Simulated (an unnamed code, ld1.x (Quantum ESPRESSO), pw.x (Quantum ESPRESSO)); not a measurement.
V: does the ultrasoft potential hold in the solid?

ld1.x (Quantum ESPRESSO) 7.5 input, shortened:

```
&input
   title='V', zed=23., rel=1, dft='PBESOL', iswitch=3,
   config='[Ar] 3d3 4s2 4p0'
 /
 &inputp
   pseudotype=3, tm=.true., lloc=-1, rcloc=2.20,
   nlcc=.false.,
   which_augfun='PSQ', rmatch_augfun_nc=.true.
 /
6
3S  1  0   2.00   0.00  1.25  1.35  0.0
4S  2  0   2.00   0.00  1.25  1.35  0.0
3P  2  1   6.00   0.00  1.40  2.14  0.0
4P  3  1   0.00   0.00  1.40  2.14  0.0
3D  3  2   3.00   0.00  1.90  2.30  0.0
3D  3  2   0.00   0.25  1.90  2.30  0.0
 &test
   configts(1)='3s2 3p6 3d3 4s2 4p0'
 /
```

Atomic tests: cutoffs needed: 30 Ry and 45 Ry (the cutoffs (Ry, on a coarse ladder) from which the occupation-weighted sum of valence levels, in a spherical-Bessel basis at the reference potential, stays within 10 and 1 mRy of its value at 400 Ry); ghost test: no extra level below or beside the all-electron valence levels (s, p, d, f tested) (spherical-Bessel basis up to 400 Ry, 20 bohr box); configuration tests: test run stopped at test 6 of 7 (negative rho), 3 before it not solved.

Crystal test: diamond V in pw.x 7.5, no spin, 9³ k-points, Fermi–Dirac smearing 0.01 Ry, cutoffs 55/440 Ry. The reference is all-electron LAPW (unnamed code) with the same functional, mesh and smearing; V0 and B0 come from Birch–Murnaghan fits to the pressures at five volumes. Errors are pseudo minus all-electron; Δ is the rms difference of the E(V) curves that follow from these fits, minima aligned, over ±6 % about the mean V0. Mesh and smearing are coarse, so the numbers serve the comparison and aren't converged zero-temperature values; the lattice is a test structure that the element need not adopt.

```csv
V (Å³/atom),P all-electron (GPa),P pseudo (GPa)
16.754,3.96,3.03
17.195,1.89,1.02
17.636,0.05,-0.75
18.077,-1.59,-2.32
18.518,-3.04,-3.73
```

All-electron: a0 = 5.207 Å (V0 = 17.65 Å³/atom), B0 = 69.2 GPa.

Pseudopotential: mean pressure error (GPa): -0.80; a0 (Å): 5.187; a0 error (%): -0.39; B0 error (%): +0.8; Δ (meV/atom): 3.1. The largest radius (2.30 bohr) exceeds half the bond length (2.13 bohr), so the spheres overlap, which is one possible source of error among others. Atomic configuration tests: test run stopped at test 6 of 7 (negative rho), 3 before it not solved.

Task: At the middle volume, how do free energy and pressure move when the wave cutoff is lowered (ecutrho held at 440 Ry)?

Result:

```
cutoff (Ry)  shift of F (meV/atom)  shift of P (GPa)
         25                 +579.7            -24.64
         33                  +62.5             -0.80
         44                  +14.9             -0.61
```

The run at the middle volume (35 k-points, 22 iterations) took about 51 s on one core of a shared host (Neoverse-V2, 32 threads, 247 GiB, load 15).
